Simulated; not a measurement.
## RbLuS2 in the NaFeO2-type structure

**The experiment.** The Crystallography Open Database holds a measured cell of trigonal RbLuS2 (space group R-3m) at 293 K (1996): a, c = 3.991, 22.838 Å, 26.25 Å³/atom.

The computed numbers are results of PBE, scalar-relativistic (no spin polarisation) in a plane-wave PAW code at 420 eV, 10×10×10 k-mesh, Gaussian smearing of 0.05 eV. The datasets are the program's generated set soft_2.

```
CELL_PARAMETERS angstrom
2.00064 1.15507 7.66234
-2.00064 1.15507 7.66234
0.00000 -2.31013 7.66234
ATOMIC_POSITIONS crystal
Rb 0.50000 0.50000 0.50000
Lu 0.00000 0.00000 0.00000
S 0.27033 0.27033 0.27033
S 0.72967 0.72967 0.72967
```

The start was a prototype's sites filled with these elements; the Crystallography Open Database holds the compound in this structure.

The cell above was scaled in volume, and shape and atoms were relaxed at each volume within its symmetry. Energies are counted from the cell above.

| V (Å³/atom) | ΔE (meV/atom) | P from the stress (GPa) |
| --- | --- | --- |
| 25.099 | 12.36 | 2.84 |
| 25.498 | 6.38 | 1.98 |
| 26.029 | 1.56 | 0.95 |
| 26.560 | 0.00 | 0.01 |
| 27.091 | 1.37 | -0.82 |
| 27.622 | 5.36 | -1.57 |
| 28.419 | 15.69 | -2.57 |
| 29.216 | 30.49 | -3.38 |

Question: Do the energies and the pressures agree? Compare −ΔE/ΔV between neighbouring points (1 meV/Å³ = 0.1602 GPa) with the mean of their pressures.

Answer: 
```json
{"interval (Å³/atom)": "25.10 to 25.50", "−ΔE/ΔV (GPa)": "2.4", "mean P (GPa)": "2.4"}
{"interval (Å³/atom)": "25.50 to 26.03", "−ΔE/ΔV (GPa)": "1.5", "mean P (GPa)": "1.5"}
{"interval (Å³/atom)": "26.03 to 26.56", "−ΔE/ΔV (GPa)": "0.5", "mean P (GPa)": "0.5"}
{"interval (Å³/atom)": "26.56 to 27.09", "−ΔE/ΔV (GPa)": "-0.4", "mean P (GPa)": "-0.4"}
{"interval (Å³/atom)": "27.09 to 27.62", "−ΔE/ΔV (GPa)": "-1.2", "mean P (GPa)": "-1.2"}
{"interval (Å³/atom)": "27.62 to 28.42", "−ΔE/ΔV (GPa)": "-2.1", "mean P (GPa)": "-2.1"}
{"interval (Å³/atom)": "28.42 to 29.22", "−ΔE/ΔV (GPa)": "-3.0", "mean P (GPa)": "-3.0"}
```
They differ by 0.01 GPa at most.

Question: What do the two routes give for V0, B0 and B0′?

Answer: A third-order Birch–Murnaghan fit of the energies: V0 = 26.57 Å³/atom, B0 = 44 GPa, B0′ = 4.5. A polynomial of P in ln V, with B = −dP/d ln V at P = 0: V0 = 26.57 Å³/atom, B0 = 44 GPa, B0′ = 4.4.

B0·V0 = 44.0 GPa × 26.57 Å³ = 7.30 eV/atom sets the scale: near the minimum ΔE ≈ ½ B0 V0 x², with x = V/V0 − 1, and a pressure of 0.4 GPa squeezes the volume by about 1 %. At the ends of the curve: x = −5.5 % predicts 11.1 meV/atom and the run gives 12.4; x = +10.0 % predicts 36.3 meV/atom and the run gives 30.5. The curve is steeper than the parabola on the compressed side and flatter on the expanded side: the bulk modulus rises with pressure.

**Against experiment.** PBE gives 4.001, 22.987 Å and 26.56 Å³/atom, +1.2 % in volume (+0.4 % in length) from the database's cell. PBE usually overestimates volumes by a few per cent. The static lattice also lacks zero-point motion and thermal expansion, roughly 1.0 to 2.6 % in volume at 293 K by Grüneisen's rule, γ·3k_BT/(B0·V0) with γ of 1 to 2.5, so its own overestimate is larger than the figure.

For elements this heavy, spin–orbit coupling would shift levels and gaps; it isn't included here.

RbLuS2 comes out as a moderately soft ionic solid, with a bulk modulus of 44 GPa. Its structure alternates LuS2 slabs, held together by strong, polar Lu–S bonds, with layers of large, singly charged Rb ions whose contacts to sulfur are longer and weaker. The Rb layers therefore probably take up much of the compression, while the trivalent Lu–S framework resists it. The stiffening under pressure reflects the steep rise of short-range repulsion between closed shells as the ions approach, against a more slowly varying Coulomb attraction.

The small excess in volume is not isotropic: c is overestimated proportionally more than a. This fits a weaker restoring force across the Rb layers, but missing dispersion attraction between the polarisable sulfur and rubidium ions could produce the same pattern. The agreement between energies and stresses supports the numerical consistency of the equation of state, not the accuracy of the functional. Because the bulk modulus averages over directions, it does not establish how much stiffer the slabs are in-plane than along the stacking axis.

Wall times with 4 atoms in the input, where recorded: PBE fixed-volume relaxation (7 runs), 31 to 40 s each; PBE single point, 48 s. They ran on 2 threads of Intel Xeon Platinum 8375C (Ice Lake). Launch command: `dft run input.yaml --threads 2 --pin off --max-ram 2662MiB --backend cpu --events-out ev --progress --plain --runs-dir out`. This isn't a like-for-like benchmark. The hosts were shared with other jobs. The program was a development build.
